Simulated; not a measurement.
## 17O NMR of the central transition in H₄NClO

Cell: a refined structure from the COD, ions relaxed with PBE at fixed cell.

Space group P2_1/c (No. 14); a = 6.8955, b = 5.9218, c = 7.6737 Å, β = 120.94°.

| site | Wyckoff | site symmetry | x | y | z |
| --- | --- | --- | --- | --- | --- |
| H1 | 4e | 1 | 0.7829 | 0.0271 | 0.1410 |
| H5 | 4e | 1 | 0.9184 | 0.1735 | 0.3676 |
| H9 | 4e | 1 | 0.7411 | 0.4853 | 0.1875 |
| H13 | 4e | 1 | 0.6263 | 0.1499 | 0.2297 |
| N | 4e | 1 | 0.7737 | 0.1642 | 0.2231 |
| Cl | 4e | 1 | 0.2594 | 0.1866 | 0.1017 |
| O | 4e | 1 | 0.7605 | 0.3581 | 0.1104 |

One atom of each set is listed.

Level of theory: DFT, r2SCAN, plane waves and PAW, scalar-relativistic, 500 eV cutoff, Γ-centred 5×5×5 k-points, Fermi–Dirac smearing 0.05 eV.

17O has I = 5/2 and Q = -25.58 mb (Pyykkö 2018); at 18.8 T its Larmor frequency is ν₀ = 108.6 MHz. Only the quadrupole interaction is simulated: positions count from each site's isotropic chemical shift, and shift anisotropy, dipolar and J coupling are left out.

Task: Simulate the second-order pattern (static powder, Gaussian broadening 7 kHz) of site O (1 H at 1.01 Å, 1 N at 1.41 Å, angle 104°; also 3 H at 1.97–2.02 Å).

Result: The calculation gives C_Q = -16.1 MHz and η = 0.80, so ν_Q = 2.41 MHz and the centre of gravity lies at -159 ppm (-17.2 kHz).

```tsv
offset (kHz)	height
-92.4	1
-86.2	13
-80.0	31
-73.8	35
-67.6	37
-61.5	38
-55.3	41
-49.1	43
-42.9	47
-36.7	50
-30.5	56
-24.3	62
-18.2	74
-12.0	95
-5.8	97
0.4	92
6.6	100
12.8	75
19.0	43
25.1	35
31.3	32
37.5	28
43.7	11
49.9	1
```

The largest force is 0.4 eV/Å, so the atoms aren't at the calculated equilibrium and relaxing them would move these values. The entry's hydrogen positions were far off; the other atoms hardly move on relaxation.

Hardware: 2 threads of Intel Xeon Processor @ 2.50GHz (Skylake/Cascade Lake) (x86_64; 62 cores open to the job, memory cap 5.0 GiB, no GPU), a shared host with a load of 0.8 a core. Wall time 91 s, CPU time 2.9 min, peak memory 1.5 GiB.
